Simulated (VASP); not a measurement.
# SrTe in VASP: one cell, several levels of theory

SrTe (rocksalt), under -5.0 % strain along [111] alone is computed at one geometry. Runs: PBE, r2SCAN. The results are then set beside those of the unnamed code for the same cell.

The runs shown are made with VASP 6.6.1. PAW datasets, plane waves. (Simulation; spin polarisation is off.)

## (1) The cell

The cell comes from an earlier relaxation with r2SCAN in another program, then strained, with the atoms relaxed again.

The symmetry is R-3m (No. 166, trigonal); conventional cell a = 4.742 Å, c = 11.034 Å, 35.80 Å³ an atom. Around Sr lie 6 Te at 3.30 Å; around Te lie 6 Sr at 3.30 Å.

The structure in full:

Space group R-3m:H (No. 166). a = 4.742 Å, b = 4.742 Å, c = 11.034 Å, α = 90.00°, β = 90.00°, γ = 120.00°
```json
{"atom": "Sr", "site": "3a", "symmetry": "-3m", "x": "0.0000", "y": "0.0000", "z": "0.0000"}
{"atom": "Te", "site": "3b", "symmetry": "-3m", "x": "0.3333", "y": "0.6667", "z": "0.1667"}
```

## (2) PBE

INCAR reads:

```
ENCUT = 520.000000
SIGMA = 0.020000
EDIFF = 1.00e-07
GGA = PE
PREC = Accurate
IBRION = -1
ISIF = 2
ISMEAR = -1
NBANDS = 15
NELM = 120
NSW = 0
LASPH = .TRUE.
LCHARG = .FALSE.
LWAVE = .FALSE.
LREAL = .FALSE.
```

KPOINTS reads:

```
KPOINTS created by Atomic Simulation Environment
0
Gamma
6 6 6
0 0 0
```

KPOINTS_OPT reads:

```
special points
7
Reciprocal
0.0000000000 0.0000000000 0.0000000000 1
0.5000000000 0.0000000000 0.5000000000 1
0.6250000000 0.2500000000 0.6250000000 1
0.3750000000 0.3750000000 0.7500000000 1
0.5000000000 0.5000000000 0.5000000000 1
0.5000000000 0.2500000000 0.7500000000 1
0.0000000000 0.5000000000 0.5000000000 1
```

POSCAR reads:

```
Sr Te
 1.0000000000000000
    -0.1117586069000000    3.2409995994999998    3.2409995994999998
     3.2409995994999998   -0.1117586069000000    3.2409995994999998
     3.2409995994999998    3.2409995994999998   -0.1117586069000000
 Sr  Te
   1   1
Cartesian
  0.0000000000000000  0.0000000000000000  0.0000000000000000
  3.1851202960500000  3.1851202960500000  3.1851202960500000
```

The run uses the recommended PBE PAW datasets (16 valence electrons a neutral cell).

Started as:

```bash
mpirun -np 1 vasp_std
```

Printed to the terminal (iteration lines stand in OSZICAR):

```text
POSCAR found type information on POSCAR SrTe
 POSCAR found :  2 types and       2 ions
 LDA part: xc-table for (Slater+PW92), standard interpolation
 POSCAR, INCAR and KPOINTS ok, starting setup
 FFT: planning ... GRIDC
 FFT: planning ... GRID_SOFT
 FFT: planning ... GRID
 WAVECAR not read
 entering main loop
 Start KPOINTS_OPT (optional k-point list driver)
k-point batch [1-7\7]
```

OSZICAR:

```text
N       E                     dE             d eps       ncg     rms          rms(c)
DAV:   1     0.624616126585E+02    0.62462E+02   -0.68093E+03   960   0.927E+02
DAV:   2    -0.465897803183E+01   -0.67121E+02   -0.61963E+02  1289   0.172E+02
DAV:   3    -0.821858838851E+01   -0.35596E+01   -0.35385E+01  1426   0.337E+01
DAV:   4    -0.831210435013E+01   -0.93516E-01   -0.93485E-01  1352   0.532E+00
DAV:   5    -0.831375104183E+01   -0.16467E-02   -0.16467E-02  1333   0.652E-01    0.160E+01
DAV:   6    -0.822413512640E+01    0.89616E-01   -0.11775E-01  1177   0.203E+00    0.953E+00
DAV:   7    -0.822805071010E+01   -0.39156E-02   -0.15330E-01  1184   0.253E+00    0.983E-01
DAV:   8    -0.822785845740E+01    0.19225E-03   -0.19099E-02  1072   0.669E-01    0.381E-01
DAV:   9    -0.822803241694E+01   -0.17396E-03   -0.81082E-04  1310   0.197E-01    0.164E-01
DAV:  10    -0.822822023696E+01   -0.18782E-03   -0.13578E-04  1065   0.702E-02    0.462E-02
DAV:  11    -0.822823551755E+01   -0.15281E-04   -0.12359E-05  1361   0.196E-02    0.291E-02
DAV:  12    -0.822823701473E+01   -0.14972E-05   -0.67533E-06  1149   0.130E-02    0.163E-02
DAV:  13    -0.822823734680E+01   -0.33207E-06   -0.19269E-07  1295   0.258E-03    0.439E-03
DAV:  14    -0.822823746594E+01   -0.11914E-06   -0.73519E-08   928   0.151E-03    0.388E-03
DAV:  15    -0.822823735938E+01    0.10656E-06   -0.72186E-09   627   0.602E-04    0.623E-04
DAV:  16    -0.822823734229E+01    0.17094E-07   -0.25527E-09   627   0.302E-04
   1 F= -.82282373E+01 E0= -.82282373E+01  d E =-.410799E-12
       N       E                     dE             ncg
DAV:   1     0.383981203628E+03   -0.33605E+04      210
DAV:   2    -0.102431411337E+03   -0.48641E+03      294
DAV:   3    -0.126587126282E+03   -0.24156E+02      300
DAV:   4    -0.127339583786E+03   -0.75246E+00      277
DAV:   5    -0.127347809570E+03   -0.82258E-02      297
DAV:   6    -0.127347949033E+03   -0.13946E-03      247
DAV:   7    -0.127347950451E+03   -0.14181E-05      326
DAV:   8    -0.127347950475E+03   -0.24439E-07      205
```

The lines after F= are the extra pass for the points of KPOINTS_OPT, at fixed density; their E is not a total energy.

Parts of OUTCAR:

```text
k-points           NKPTS =     32   k-points in BZ     NKDIM =     32   number of bands    NBANDS=     15

   NELECT =      16.0000    total number of electrons

   dimension x,y,z NGX =    36 NGY =   36 NGZ =   36
   dimension x,y,z NGXF=    72 NGYF=   72 NGZF=   72

  energy-cutoff  :      520.00
  volume of cell :       71.61
      direct lattice vectors                 reciprocal lattice vectors
    -0.111758607  3.240999599  3.240999599    -0.146514613  0.151747277  0.151747277
     3.240999599 -0.111758607  3.240999599     0.151747277 -0.146514613  0.151747277
     3.240999599  3.240999599 -0.111758607     0.151747277  0.151747277 -0.146514613

 k-points in reciprocal lattice and weights: KPOINTS created by Atomic Simulation Env
   0.00000000  0.00000000  0.00000000       0.005
   0.16666667 -0.00000000 -0.00000000       0.028
   0.33333333  0.00000000  0.00000000       0.028
   0.50000000 -0.00000000 -0.00000000       0.014
   0.16666667  0.16666667 -0.00000000       0.028
   0.33333333  0.16666667 -0.00000000       0.056
   0.50000000  0.16666667  0.00000000       0.056
  -0.33333333  0.16666667 -0.00000000       0.056
[... 24 more k-points ...]

 E-fermi :   3.7082

 k-point     1 :       0.0000    0.0000    0.0000
  band No.  band energies     occupation
      1     -31.5286      2.00000
      2     -13.5339      2.00000
      3     -13.5277      2.00000
      4     -13.5277      2.00000
      5      -6.9924      2.00000
      6       3.0136      2.00000
      7       3.0136      2.00000
      8       3.2461      2.00000
      9       5.9920      0.00000
     10       6.1843      0.00000
     11       6.1843      0.00000
     12       6.6844      0.00000
     13       7.0175      0.00000
     14       7.0175      0.00000
     15      10.5945      0.00000

 k-point     2 :       0.1667   -0.0000   -0.0000
  band No.  band energies     occupation
      1     -31.5274      2.00000
      2     -13.5667      2.00000
      3     -13.5349      2.00000
      4     -13.5282      2.00000
      5      -6.8340      2.00000
      6       1.9747      2.00000
      7       2.6340      2.00000
      8       2.8411      2.00000
      9       6.2226      0.00000
     10       6.5580      0.00000
     11       6.8730      0.00000
     12       7.4065      0.00000
     13       7.7292      0.00000
     14       7.7954      0.00000
     15      11.4050      0.00000

 k-point     3 :       0.3333    0.0000    0.0000
  band No.  band energies     occupation
      1     -31.5249      2.00000
      2     -13.6397      2.00000
      3     -13.5390      2.00000
      4     -13.5292      2.00000
      5      -6.4914      2.00000
      6       0.6489      2.00000
      7       2.0844      2.00000
      8       2.2953      2.00000
      9       6.5440      0.00000
     10       7.4348      0.00000
     11       7.7212      0.00000
     12       8.8323      0.00000
     13       9.2864      0.00000
     14       9.4110      0.00000
     15      11.2731      0.00000

 k-point     4 :       0.5000   -0.0000   -0.0000
  band No.  band energies     occupation
      1     -31.5237      2.00000
      2     -13.6751      2.00000
      3     -13.5411      2.00000
      4     -13.5296      2.00000
      5      -6.3030      2.00000
      6       0.1150      2.00000
      7       1.8656      2.00000
      8       2.0796      2.00000
      9       7.0323      0.00000
     10       8.1276      0.00000
     11       8.2476      0.00000
     12       8.7602      0.00000
     13       9.7230      0.00000
     14      10.1156      0.00000
     15      10.9727      0.00000

 k-point     5 :       0.1667    0.1667   -0.0000
  band No.  band energies     occupation
      1     -31.5269      2.00000
      2     -13.5647      2.00000
      3     -13.5397      2.00000
      4     -13.5382      2.00000
      5      -6.7994      2.00000
      6       1.7494      2.00000
      7       2.6809      2.00000
      8       2.8671      2.00000
      9       5.7395      0.00000
     10       6.7110      0.00000
     11       7.1175      0.00000
     12       7.2549      0.00000
     13       7.4060      0.00000
     14       9.0589      0.00000
     15      11.7614      0.00000

 k-point     6 :       0.3333    0.1667   -0.0000
  band No.  band energies     occupation
      1     -31.5247      2.00000
      2     -13.6157      2.00000
      3     -13.5487      2.00000
      4     -13.5398      2.00000
      5      -6.5667      2.00000
      6       0.9578      2.00000
      7       2.1390      2.00000
      8       2.4932      2.00000
      9       5.8414      0.00000
     10       7.3733      0.00000
     11       7.7906      0.00000
     12       8.2425      0.00000
     13       8.5502      0.00000
     14       9.9324      0.00000
     15      11.3919      0.00000

 k-point     7 :       0.5000    0.1667    0.0000
  band No.  band energies     occupation
      1     -31.5232      2.00000
      2     -13.6554      2.00000
      3     -13.5550      2.00000
      4     -13.5416      2.00000
      5      -6.3553      2.00000
      6       0.4260      2.00000
      7       1.7415      2.00000
      8       2.1296      2.00000
      9       6.5849      0.00000
     10       8.0680      0.00000
     11       8.4402      0.00000
     12       8.8775      0.00000
     13       9.2804      0.00000
     14       9.7158      0.00000
     15      10.9344      0.00000

 k-point     8 :      -0.3333    0.1667   -0.0000
  band No.  band energies     occupation
      1     -31.5237      2.00000
      2     -13.6423      2.00000
      3     -13.5615      2.00000
      4     -13.5362      2.00000
      5      -6.3935      2.00000
      6       0.5264      2.00000
      7       1.8361      2.00000
      8       2.0786      2.00000
      9       7.0819      0.00000
     10       7.7104      0.00000
     11       8.0166      0.00000
     12       8.5157      0.00000
     13       8.7973      0.00000
     14      10.9506      0.00000
     15      11.1047      0.00000

[... the tables of k-points 9 to 32 left out ...]

  Total        0.9697478      0.9697478      0.9697478      0.2028775      0.2028775      0.2028775
  in kB       21.6974693     21.6974693     21.6974693      4.5392498      4.5392498      4.5392498
  external PRESSURE =      21.6974693 kB  Pullay stress =       0.0000000 kB

 POSITION                                       TOTAL-FORCE (eV/Angst)
 -----------------------------------------------------------------------------------
      0.00000      0.00000      0.00000        -0.000000      0.000000      0.000000
      3.18512      3.18512      3.18512         0.000000     -0.000000     -0.000000
 -----------------------------------------------------------------------------------
    total drift:                                0.000000      0.000000      0.000000

  FREE ENERGIE OF THE ION-ELECTRON SYSTEM (eV)
  ---------------------------------------------------
  free  energy   TOTEN  =        -8.2282373423 eV

  energy  without entropy=       -8.2282373423  energy(sigma->0) =       -8.22823734
```

Hardware: 1 MPI rank of Intel Xeon 6975P-C, shared host.

The levels at the points of KPOINTS_OPT are read from vasprun.xml.

Near the gap, in eV above the top of the last filled band v; c is the band after it:

```
point    v−1      v     c   c+1
    Γ  -0.23   0.00  2.75  2.94
    X  -1.04  -0.81  1.44  3.83
    U  -1.94  -1.28  2.62  4.89
    K  -1.94  -1.28  2.62  4.89
    L  -1.50  -1.50  3.61  5.12
    W  -1.76  -1.72  3.74  3.77
```

The PBE gap is 1.44 eV and indirect (Γ to X), with 2.25 eV as the least direct one. The pressure is 2.17 GPa; the forces vanish within 0.01 eV/Å.

(Continued in part 2 of 2.)

Wall time of the runs with 2 atoms in the input: PBE single point, 17 s; r2SCAN single point, 62 s. They ran on one MPI rank of Intel Xeon 6975P-C. This isn't a like-for-like benchmark. The machines were shared with other jobs, which can slow a run.
